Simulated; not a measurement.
# Photoemission of C(111) with Cl on 25 % of the top atoms and H on the rest, part 2 of 4

Aim: core-level components, unfolded bands and work function of C(111) with Cl on 25 % of the top atoms and H on the rest.

DFT, PBE, plane-wave PAW, default files, scalar-relativistic.

So far, gap on the k-mesh (eV): step 2 (relaxing the atoms) 2.87.

**3. Bands by layer**

The main run: bands along the zone's path, each state's share in the top and middle regions, the DOS and the planar potential. The cell holds 4 small cells, so the bands are unfolded.

Input file input.yaml:

```yaml
crystal:
  lattice:
    - [5.044499777, 0.0, 0.0]
    - [2.5222498885, 4.3686649563, 0.0]
    - [0.0, 0.0, 21.4736689229]
  atoms:
    - { symbol: Cl, position: [0.0, 0.0, 0.6795268489] }
    - { symbol: H, position: [0.4999447802, 0.0001104396, 0.6438749586] }
    - { symbol: H, position: [0.0001104396, 0.4999447802, 0.6438749586] }
    - { symbol: H, position: [0.4999447802, 0.4999447802, 0.6438749586] }
    - { symbol: C, position: [0.0, 0.0, 0.5926679796] }
    - { symbol: C, position: [0.4997162086, 0.0005675828, 0.5926713145] }
    - { symbol: C, position: [0.0005675828, 0.4997162086, 0.5926713145] }
    - { symbol: C, position: [0.4997162086, 0.4997162086, 0.5926713145] }
    - { symbol: C, position: [0.8328689965, 0.3342620071, 0.5702077513] }
    - { symbol: C, position: [0.3333333333, 0.3333333333, 0.5695836756] }
    - { symbol: C, position: [0.8328689965, 0.8328689965, 0.5702077513] }
    - { symbol: C, position: [0.3342620071, 0.8328689965, 0.5702077513] }
    - { symbol: C, position: [0.8338936664, 0.3322126672, 0.4976226759] }
    - { symbol: C, position: [0.3333333333, 0.3333333333, 0.4975360715] }
    - { symbol: C, position: [0.8338936664, 0.8338936664, 0.4976226759] }
    - { symbol: C, position: [0.3322126672, 0.8338936664, 0.4976226759] }
    - { symbol: C, position: [0.1666875236, 0.1666875236, 0.4735832196] }
    - { symbol: C, position: [0.6666249528, 0.1666875236, 0.4735832196] }
    - { symbol: C, position: [0.1666875236, 0.6666249528, 0.4735832196] }
    - { symbol: C, position: [0.6666666667, 0.6666666667, 0.4739326011] }
    - { symbol: C, position: [0.1666666667, 0.1666666667, 0.40164781] }
    - { symbol: C, position: [0.6666666667, 0.1666666667, 0.40164781] }
    - { symbol: C, position: [0.1666666667, 0.6666666667, 0.40164781] }
    - { symbol: C, position: [0.6666666667, 0.6666666667, 0.40164781] }
    - { symbol: C, position: [0.0, 0.0, 0.377671838] }
    - { symbol: C, position: [0.5, 0.0, 0.377671838] }
    - { symbol: C, position: [0.0, 0.5, 0.377671838] }
    - { symbol: C, position: [0.5, 0.5, 0.377671838] }
    - { symbol: H, position: [0.0, 0.0, 0.325980624] }
    - { symbol: H, position: [0.5, 0.0, 0.325980624] }
    - { symbol: H, position: [0.0, 0.5, 0.325980624] }
    - { symbol: H, position: [0.5, 0.5, 0.325980624] }
kpoints:
  mp_grid: { grid: [6, 6, 1] }
scf:
  occupations: { method: fermi_dirac, width: 0.02 }
  n_extra_bands: 23
hamiltonian:
  xc: pbe
  pseudopotentials: { kind: paw }
output:
  forces: true
  write_potential: true
  volumetric_format: []
  dos:
    projected:
      site_lists:
        adsorbate: [0, 1, 2, 3]
        layer_1: [4, 5, 6, 7]
        layer_2: [8, 9, 10, 11]
        layer_3: [12, 13, 14, 15]
        middle: [16, 17, 18, 19]
        other_layers: [20, 21, 22, 23, 24, 25, 26, 27, 28, 29, 30, 31]
    de: 0.05
    e_range: [-30, 12]
    method: { smearing: { sigma: 0.12, scheme: gaussian } }
  eigenstates:
    kpoints:
      - [0.33333333, -0.33333333, 0.0]
      - [0.25, -0.375, 0.0]
      - [0.16666667, -0.41666667, 0.0]
      - [0.08333333, -0.45833333, 0.0]
      - [0.0, 0.5, 0.0]
      - [-0.08333333, 0.45833333, 0.0]
      # [... 29 more points ...]
      - [0.25, 0.5, 0.0]
      - [0.29166667, -0.41666667, 0.0]
    e_range: [-8.0, 6.0]
    unfold:
      supercell_matrix: [[2, 0, 0], [0, 2, 0], [0, 0, 1]]
      layers:
        axis: 3
        edges: [0.139706, 0.429886, 0.429986, 0.570829, 0.570929, 0.865799]
efield:
  axis: 3
  dipole_correction: true
```

Run with:

```sh
$ dft run input.yaml --threads 4 --pin off --max-ram 11264MiB --backend cpu --events-out ev --progress --plain --runs-dir out
```

Numbers of over 12 decimals in the logs are rounded to 6 here.

Output:

```text
[...]
Crystal: 32 atoms, lattice volume = 473.231 Å³
Basis set: ecut = 420 eV, 9317 PW (Γ), exchange–correlation on 72×72×288 points (8 copies of the dense FFT grid, shifted against one another)
Bands: 78, of which v1, the nominal top of the filled ones, is band 55 counted from 1 (54 counted from 0)
Symmetry: 6 space group operations
[...]
k-points: 7 of 36 (time reversal used)
[...]
SCF iter   1: F=—  HF=-7212.603881 eV  |F-HF|=—  |Δ(HF+E_count)|=         —  Δρ=3.03e-3  dr2=1.52e-1  ethr=1.77e-3  p=-0.056 e·Å  D=-2.14e-2 V/Å  ΔV_dip=0.46 eV  dr2_dipole=4.49e-2  V_vac-E_F(+/−)=3.47/3.01 eV  ⟨swp⟩=15.7  Hψ=4332  notcnv=0  defer=66
[...]
SCF iter   8: F=-7212.577707 eV  HF=-7212.577707 eV  |F-HF|=1.18e-9  |Δ(HF+E_count)|=   1.74e-7  Δρ=2.30e-6  dr2=2.00e-8  ethr=9.09e-11  p=-0.187 e·Å  D=-7.13e-2 V/Å  ΔV_dip=1.53 eV  dr2_dipole=2.08e-11  V_vac-E_F(+/−)=3.79/2.26 eV  ⟨swp⟩=34.3  Hψ=6583  notcnv=0
SCF 1 converged in 8 iterations: F = -7212.577707 eV  dr2 = 2.00e-8
[...]
NSCF: frozen V_eff on 37 k-points
efield: sawtooth ramp at fractional position 0.9528 (kept from the solve that this one continues, or follows in the run), width 0.1000; the density the first Hamiltonian is built on has a dipole p = -0.187 e·Å; the dipole correction subtracts the counter field D = -7.13e-2 V/Å, which shifts the + side's vacuum level by +1.53 eV against the − side's; the planar-averaged density in the ramp window peaks in size at 3.9e-6 e/Å³
[...]
SCF converged after 8 iterations
Free energy (F): -7212.577707 eV
[...]
Internal energy: -7212.577707 eV  (E = F + TS)
E sigma→0 (E₀):  -7212.577707 eV
Fermi energy:    2.624890 eV
Dipole field:    D = -0.071324 V/Å  (p = -0.186529 e·Å, saw-weighted, corrected)
Work function:   Φ+ = 3.7868 eV   Φ− = 2.2551 eV
[...]
--- Forces (eV/Å), atoms counted from 1 ---
  atom   1  Cl     0.00000000    -0.00000000     0.00004574
  atom   2  H     -0.00000000    -0.00067589     0.00007505
  atom   3  H     -0.00058534     0.00033795     0.00007505
  atom   4  H      0.00058534     0.00033795     0.00007505
  atom   5  C      0.00000000     0.00000000    -0.00046825
  atom   6  C     -0.00000000     0.00055405    -0.00045260
  atom   7  C      0.00047982    -0.00027703    -0.00045260
  atom   8  C     -0.00047982    -0.00027703    -0.00045260
  atom   9  C     -0.00000000    -0.00022160     0.00042648
  atom  10  C      0.00000000    -0.00000000     0.00032147
  atom  11  C      0.00019191     0.00011080     0.00042648
  atom  12  C     -0.00019191     0.00011080     0.00042648
  atom  13  C      0.00000000     0.00002191    -0.00042669
  atom  14  C      0.00000000     0.00000000    -0.00087725
  atom  15  C     -0.00001897    -0.00001095    -0.00042669
  atom  16  C      0.00001897    -0.00001095    -0.00042669
  atom  17  C      0.00002201     0.00001271     0.00026300
  atom  18  C     -0.00002201     0.00001271     0.00026300
  atom  19  C     -0.00000000    -0.00002542     0.00026300
  atom  20  C      0.00000000    -0.00000000     0.00023616
  atom  21  C     -0.01546557    -0.00892905    -0.92103621
  atom  22  C      0.01546557    -0.00892905    -0.92103621
  atom  23  C     -0.00000000     0.01785810    -0.92103621
  atom  24  C     -0.00000000     0.00000000    -0.80761698
  atom  25  C      0.00000000    -0.00000000     0.75495440
  atom  26  C      0.00000000     0.00531822     0.78817892
  atom  27  C      0.00460571    -0.00265911     0.78817892
  atom  28  C     -0.00460571    -0.00265911     0.78817892
  atom  29  H      0.00000000     0.00000000     0.11109475
  atom  30  H      0.00000000    -0.00396922     0.11373741
  atom  31  H     -0.00343745     0.00198461     0.11373741
  atom  32  H      0.00343745     0.00198461     0.11373741
  max |Σ_I F_I| component: 1.39e-5 eV/Å
--- Band table (eV; the first three rows and the last of 7) ---
  k-point 0: bands = [... 51 lower, 0.1418, 0.1418, 1.1840, 1.1840, 4.0519, 4.7120, 5.5931, 6.1096, ... 19 higher]
  k-point 1: bands = [... 51 lower, -0.2459, -0.1652, 0.4728, 0.9254, 4.2233, 4.7920, 5.8002, 6.1882, ... 19 higher]
  k-point 2: bands = [... 51 lower, -1.0145, -0.8745, -0.2532, 0.2736, 4.7139, 4.8892, 6.2834, 6.4057, ... 19 higher]
  k-point 6: bands = [... 51 lower, -1.2502, -0.7436, -0.5102, -0.3007, 5.0015, 6.0206, 6.0213, 6.0239, ... 19 higher]
```

Elapsed: 87 s, on 4 threads of Arm Neoverse V1, shared host; peak memory 1.7 GiB; 5.7 min of CPU time.

Reading the cycles: dr2 is the Hartree energy of the density residual (eV), the measure of convergence; HF is the Harris–Foulkes estimate of the energy, which meets the free energy F at convergence.

This step gave:

```yaml
fermi_energy: 2.625 eV
zero_of_energy: valence-band maximum
share_of_occupied_states_in_no_projected_shell: 0.0037 of the occupied states in the window
ionisation_potential_upper_face: 5.228 eV
```

A(k,E), total over k along the path and E. Zero: valence-band maximum.

Ten even steps from '0' (0.01 eV⁻¹) to '9' (3.73 eV⁻¹), each cell a mean:
```
233301446668996333444433211222
111221231332223444423433442211
000022035223332135332234200000
000001201543334530133100000000
000000120023333101300000000000
000000124211111243110000000000
000000000233223310000000000000
000000000001210000000000000000
000000000000000000000000000000
000000000000000000000000000000
000000000000000000000000000000
000000000003651000000000000000
000000000144235300000000000000
000000023456885442000000000000
000001213576756744510000000000
111123235656467553464322211111
000221154351002553324555311000
002100424410001235232123443200
232336665400000244633333223442
874134445333333335345433431248
422453132000000021211345345365
022331331000000003123331236610
```
Columns: k along the path (Å⁻¹) from 0 to 3.93; rows upwards: E (eV) from -6.26 to 7.14.

A(k,E), top over k along the path and E. Zero: valence-band maximum.

Values in eV⁻¹, 12 rows by 16 columns, each cell a mean:
```
0.21 0.21 0.16 0.31 0.41 0.47 0.57 0.51 0.37 0.46 0.50 0.40 0.34 0.22 0.25 0.22
0.15 0.14 0.14 0.23 0.51 0.48 0.40 0.43 0.52 0.43 0.22 0.17 0.19 0.11 0.10 0.14
0.06 0.04 0.06 0.10 0.11 0.24 0.37 0.33 0.16 0.07 0.06 0.06 0.06 0.05 0.05 0.06
0.07 0.09 0.10 0.10 0.16 0.26 0.32 0.30 0.23 0.17 0.13 0.11 0.11 0.11 0.09 0.07
0.00 0.00 0.01 0.01 0.01 0.01 0.02 0.02 0.01 0.01 0.01 0.01 0.01 0.01 0.00 0.00
0.00 0.00 0.00 0.01 0.01 0.01 0.03 0.02 0.01 0.01 0.01 0.01 0.01 0.00 0.00 0.00
0.01 0.01 0.01 0.01 0.02 0.16 0.34 0.28 0.08 0.01 0.01 0.01 0.01 0.01 0.01 0.01
0.08 0.07 0.08 0.17 0.25 0.59 0.76 0.73 0.44 0.29 0.09 0.05 0.04 0.04 0.05 0.08
0.37 0.37 0.48 0.38 0.61 0.62 0.41 0.48 0.65 0.53 0.59 0.51 0.44 0.39 0.39 0.37
0.10 0.23 0.13 0.34 0.42 0.28 0.11 0.15 0.38 0.35 0.38 0.40 0.39 0.40 0.24 0.09
0.57 0.37 0.42 0.58 0.57 0.29 0.28 0.28 0.39 0.51 0.44 0.51 0.55 0.43 0.29 0.52
0.26 0.25 0.41 0.30 0.16 0.07 0.06 0.06 0.09 0.24 0.20 0.30 0.27 0.40 0.57 0.32
```
Columns: k along the path (Å⁻¹) from 0 to 3.93; rows upwards: E (eV) from -6.26 to 7.14.

A(k,E), middle over k along the path and E. Zero: valence-band maximum.

Values in eV⁻¹, 12 rows by 16 columns, each cell a mean:
```
0.19 0.24 0.09 0.28 0.46 0.62 0.86 0.73 0.37 0.28 0.27 0.44 0.38 0.48 0.26 0.20
0.04 0.03 0.05 0.04 0.07 0.10 0.10 0.10 0.12 0.26 0.39 0.44 0.60 0.16 0.03 0.04
0.01 0.01 0.01 0.04 0.04 0.05 0.09 0.08 0.04 0.06 0.06 0.03 0.03 0.01 0.01 0.01
0.02 0.02 0.02 0.03 0.05 0.08 0.08 0.08 0.08 0.05 0.05 0.04 0.03 0.03 0.02 0.02
0.00 0.00 0.00 0.00 0.01 0.01 0.02 0.02 0.01 0.01 0.01 0.01 0.01 0.00 0.00 0.00
0.00 0.00 0.00 0.01 0.01 0.02 0.05 0.03 0.01 0.01 0.01 0.01 0.00 0.00 0.00 0.00
0.00 0.00 0.01 0.01 0.03 0.39 0.77 0.67 0.18 0.02 0.01 0.01 0.01 0.01 0.00 0.00
0.01 0.01 0.03 0.23 0.47 0.83 0.78 0.76 0.74 0.51 0.08 0.03 0.02 0.01 0.01 0.01
0.03 0.06 0.35 0.26 0.66 0.82 1.01 1.00 0.73 0.45 0.75 0.51 0.31 0.13 0.05 0.03
0.10 0.36 0.15 0.54 0.60 0.56 0.05 0.17 0.64 0.60 0.25 0.41 0.55 0.66 0.35 0.08
0.94 0.46 0.59 0.71 0.77 0.29 0.24 0.24 0.52 0.65 0.75 0.54 0.34 0.26 0.38 0.85
0.27 0.34 0.46 0.32 0.35 0.02 0.02 0.02 0.13 0.34 0.30 0.56 0.64 0.60 0.72 0.38
```
Columns: k along the path (Å⁻¹) from 0 to 3.93; rows upwards: E (eV) from -6.26 to 7.14.

A(k,E), bottom over k along the path and E. Zero: valence-band maximum.

Values in eV⁻¹, 12 rows by 16 columns, each cell a mean:
```
0.39 0.56 0.34 0.33 0.42 0.52 0.64 0.56 0.38 0.39 0.43 0.75 0.59 0.42 0.39 0.40
0.02 0.03 0.44 0.31 0.23 0.21 0.21 0.21 0.24 0.27 0.64 0.37 0.32 0.13 0.03 0.02
0.00 0.01 0.02 0.49 0.43 0.16 0.22 0.21 0.14 0.67 0.27 0.03 0.01 0.01 0.01 0.00
0.00 0.00 0.01 0.02 0.35 0.69 0.64 0.67 0.68 0.11 0.02 0.01 0.01 0.01 0.00 0.00
0.00 0.00 0.00 0.01 0.02 0.05 0.11 0.08 0.03 0.01 0.01 0.00 0.00 0.00 0.00 0.00
0.00 0.00 0.00 0.01 0.01 0.02 0.05 0.04 0.02 0.01 0.01 0.00 0.00 0.00 0.00 0.00
0.00 0.00 0.00 0.01 0.03 0.28 0.60 0.51 0.13 0.02 0.01 0.01 0.01 0.00 0.00 0.00
0.00 0.01 0.02 0.12 0.31 0.81 0.99 0.96 0.59 0.31 0.04 0.02 0.01 0.01 0.01 0.00
0.01 0.02 0.20 0.19 0.58 0.62 0.32 0.41 0.68 0.49 0.48 0.31 0.17 0.06 0.02 0.01
0.06 0.22 0.12 0.44 0.54 0.24 0.03 0.07 0.40 0.40 0.43 0.43 0.44 0.46 0.22 0.05
0.71 0.47 0.54 0.70 0.66 0.30 0.29 0.29 0.42 0.60 0.46 0.57 0.63 0.51 0.37 0.64
0.39 0.40 0.55 0.38 0.15 0.02 0.02 0.02 0.06 0.29 0.28 0.38 0.29 0.46 0.78 0.48
```
Columns: k along the path (Å⁻¹) from 0 to 3.93; rows upwards: E (eV) from -6.26 to 7.14.

Peaks of A(k,E) at the labelled points: for each region the eleven nearest the zero at most, each over 6 % of that point's highest, less those above the energy where the solved bands run out; weight and spread sum the levels within three half widths or 0.3 eV, so near peaks share levels. Peaks of the spectral function, the first 40 of 104 rows:

| point | weight on | E (eV) | A (1/eV) | weight near the peak | rms spread of levels (eV) |
| --- | --- | --- | --- | --- | --- |
| K | total | -5.38 | 3.334 | 0.938 | 0 |
| K | total | -4.92 | 5.041 | 1.944 | 0.061 |
| K | total | -4.62 | 3.195 | 1.657 | 0.124 |
| K | total | -4.22 | 1.174 | 0.315 | 0.069 |
| K | total | -2.46 | 1.295 | 0.454 | 0.038 |
| K | total | 3.82 | 0.574 | 0.178 | 0 |
| K | total | 6.06 | 1.226 | 0.465 | 0.054 |
| K | top | -5.38 | 1.066 | 0.313 | 0 |
| K | top | -4.88 | 0.866 | 0.561 | 0.163 |
| K | top | -4.62 | 0.93 | 0.403 | 0.12 |
| K | top | -4.22 | 0.587 | 0.18 | 0.065 |
| K | top | -2.46 | 1.206 | 0.427 | 0.038 |
| K | top | -1.94 | 0.133 | 0.039 | 0.117 |
| K | top | -1.48 | 0.266 | 0.094 | 0.086 |
| K | top | 3.82 | 0.469 | 0.147 | 0 |
| K | top | 6.06 | 0.881 | 0.338 | 0.053 |
| K | middle | -5.38 | 0.588 | 0.125 | 0 |
| K | middle | -4.92 | 2.754 | 1.134 | 0.063 |
| K | middle | -4.24 | 0.355 | 0.086 | 0.042 |
| K | middle | 6.06 | 0.259 | 0.095 | 0.052 |
| K | bottom | -5.38 | 1.678 | 0.499 | 0 |
| K | bottom | -4.92 | 1.449 | 0.489 | 0.051 |
| K | bottom | -4.62 | 1.293 | 0.553 | 0.122 |
| Γ | total | -4.78 | 2.981 | 0.933 | 0.009 |
| Γ | total | -2.4 | 1.022 | 0.192 | 0 |
| Γ | total | -1.98 | 6.438 | 1.969 | 0 |
| Γ | total | -1.42 | 3.628 | 0.938 | 0 |
| Γ | total | -1.04 | 6.634 | 1.983 | 0 |
| Γ | total | 0 | 6.45 | 1.994 | 0 |
| Γ | total | 2.86 | 3.15 | 0.969 | 0 |
| Γ | total | 3.52 | 1.735 | 0.5 | 0 |
| Γ | total | 4.4 | 3.202 | 0.959 | 0 |
| Γ | total | 4.92 | 2.823 | 0.82 | 0 |
| Γ | total | 5.6 | 2.164 | 0.78 | 0.051 |
| Γ | top | -5.18 | 0.288 | 0.074 | 0.05 |
| Γ | top | -4.78 | 0.921 | 0.286 | 0.015 |
| Γ | top | -3.32 | 0.31 | 0.098 | 0.034 |
| Γ | top | -2.4 | 0.643 | 0.178 | 0 |
| Γ | top | -1.98 | 1.051 | 0.306 | 0 |
| Γ | top | -1.42 | 0.91 | 0.227 | 0 |

The DOS has structure finer than the step of the table below, so its rows give means over 2 eV, whole bins alone (the curve runs from -22.3 to 7.72 eV). Peaks (eV: height): total -6.1: 14.7, -4.8: 16.8, -4.3: 15.6, 7.1: 15.0; C 2p -7.5: 9.06, -6.1: 12.5, -4.8: 13.8, -4.3: 12.5; C 2s -17.0: 3.66, -15.8: 3.91, -14.5: 4.36, -10.9: 3.45; H 1s -4.3: 2.11, 4.9: 1.30, 5.7: 1.67, 6.1: 1.08; Cl 3p -4.7: 1.07, -2.4: 5.64, 3.7: 2.03.

The DOS by E, zero at the valence-band maximum; means over each step; values in states/eV/cell:

| E (eV) | total | C 2p | C 2s | H 1s | Cl 3p | Cl 3s |
| --- | --- | --- | --- | --- | --- | --- |
| -20 | 0.947 | 0.220 | 0.692 | 0.0208 | 0.00192 | 0.00559 |
| -18 | 2.52 | 0.831 | 1.51 | 0.0644 | 0.0104 | 0.0877 |
| -16 | 4.20 | 1.41 | 2.15 | 0.104 | 0.0107 | 0.502 |
| -14 | 4.17 | 1.61 | 2.21 | 0.130 | 0.00453 | 0.202 |
| -12 | 3.72 | 2.13 | 1.34 | 0.173 | 0.0119 | 0.0425 |
| -10 | 5.08 | 3.22 | 1.53 | 0.237 | 0.0289 | 0.0368 |
| -8 | 6.89 | 5.24 | 0.945 | 0.490 | 0.125 | 0.0412 |
| -6 | 8.30 | 6.92 | 0.552 | 0.513 | 0.265 | 0.0171 |
| -4 | 10.9 | 9.04 | 0.417 | 0.859 | 0.542 | 0.00992 |
| -2 | 7.55 | 5.45 | 0.132 | 0.336 | 1.60 | 2.0e-4 |
| 0 | 0.700 | 0.674 | 0.0115 | 0.00519 | 0.00666 | 1.7e-5 |
| 2 | 0.0849 | 0.0115 | 0.00324 | 0.0174 | 0.00179 | 1.8e-4 |
| 4 | 2.75 | 0.666 | 0.225 | 0.377 | 0.293 | 0.0399 |
| 6 | 8.31 | 2.51 | 1.29 | 0.810 | 0.0237 | 0.00353 |

Sums over each group's atoms; a table of it gives point samples, which can step over narrow peaks. The DOS of the group by E, zero at the valence-band maximum; 7 of 14 lines; values in states/eV:

```
E (eV)  other layers: C 2p  layer 1: C 2p  layer 2: C 2p  middle: C 2p  layer 3: C 2p  adsorbate: Cl 3p  other layers: C 2s
   -21                   0              0              0             0              0                 0              9.1e-6
   -20              0.0800         0.0439         0.0437        0.0495         0.0490           0.00235               0.200
   -19              0.0921         0.0504         0.0612         0.114          0.121           0.00536               0.322
   -18               0.144         0.0729         0.0835        0.0982          0.107           0.00821               0.375
   -17               0.485          0.278          0.343         0.319          0.289            0.0245               0.977
   -16               0.392          0.208          0.223         0.283          0.273           0.00535               0.612
   -15               0.372          0.243          0.164         0.164          0.174           0.00108               0.600
   -14               0.314          0.166          0.157         0.193          0.207           0.00367               0.498
   -13               0.497         0.0528          0.442         0.199          0.236           0.00775               0.500
   -12               0.376          0.213          0.250         0.135          0.136           0.00342               0.249
   -11                1.14          0.458          0.676         0.938          0.830            0.0281               0.601
   -10                1.78          0.715          0.911         0.919          0.803            0.0699               0.978
    -9                1.25          0.686          0.646         0.762          0.751            0.0276               0.673
    -8                2.31           1.16          0.782         0.929          0.994             0.114               0.361
    -7                2.26           1.05          0.935          1.14           1.15             0.179               0.227
    -6                3.92           2.00           1.83          1.88           1.92             0.382               0.220
    -5                3.37           1.92           1.59          1.08           1.01             0.409               0.184
    -4                2.73           1.52           1.43          1.34           1.31             0.199               0.101
    -3                2.45           1.05           1.19          1.29           1.26             0.895              0.0458
    -2                1.57          0.760          0.927         0.690          0.707             0.676              0.0312
    -1               0.556          0.261          0.215         0.273          0.280            0.0268             0.00722
     0               0.156         0.0677         0.0365        0.0910         0.0987            8.3e-4                   0
     1                   0              0              0             0              0                 0                   0
     2                   0              0              0             0              0                 0                   0
     3              0.0839         0.0207        0.00897        0.0309        0.00215            0.0227              0.0344
     4               0.210          0.203        0.00559        0.0389         0.0333             0.159               0.121
     5               0.507          0.191         0.0324        0.0645          0.144            0.0450               0.340
     6               0.623          0.348          0.286         0.373          0.313            0.0181               0.435
     7                1.91          0.697          0.753         0.750          0.731            0.0279               0.506
```

Simulated valence spectra by photon energy, shown to 13 eV, since a deeper line would dwarf them at some energies; the 100 % can be that line's tail at the edge; this run's widths, added to any smearing of the DOS itself: Gaussian 0.3 eV, Lorentzian 0.05 eV plus 0.08 an eV of depth. The intensity by binding energy, zero at the valence-band maximum; values in % of the maximum within 13 eV:

| binding energy (eV) | 21.2 eV | 40.8 eV | 1486.7 eV | 5414.7 eV | 8047.8 eV |
| --- | --- | --- | --- | --- | --- |
| -1 | 1.08 | 1.53 | 0.934 | 1.52 | 1.87 |
| 0 | 4.40 | 5.69 | 1.70 | 2.32 | 2.72 |
| 1 | 17.0 | 21.8 | 6.76 | 7.65 | 8.28 |
| 2 | 55.3 | 59.2 | 41.9 | 42.5 | 43.0 |
| 3 | 63.0 | 70.4 | 39.5 | 41.2 | 42.4 |
| 4 | 58.3 | 81.5 | 20.5 | 26.0 | 29.5 |
| 5 | 60.6 | 86.0 | 26.5 | 37.1 | 43.6 |
| 6 | 52.6 | 75.4 | 22.7 | 35.2 | 42.7 |
| 7 | 37.4 | 55.3 | 21.6 | 38.8 | 48.9 |
| 8 | 35.0 | 54.9 | 23.8 | 46.1 | 59.1 |
| 9 | 17.4 | 29.6 | 17.4 | 34.8 | 44.6 |
| 10 | 19.0 | 34.7 | 26.6 | 55.7 | 72.1 |
| 11 | 14.9 | 36.0 | 30.0 | 64.6 | 84.1 |
| 12 | - | 26.6 | 25.0 | 54.5 | 71.3 |

(Continued in part 3 of 4.)

[Logs are printed without paths, hosts, clocks, repeated set-up lines and the standing remarks that a program may print on its own settings, such as how far it seeks lower states.]

[Hosts, paths, dates, database ids (printed as entryN), source tags and the programs' standing remarks are cut or masked in the printed files.]

[Maps of the electrostatic potential energy from the program leave out the sawtooth potential of an applied field or a dipole correction, so their vacuum need not be flat; work functions include it.]
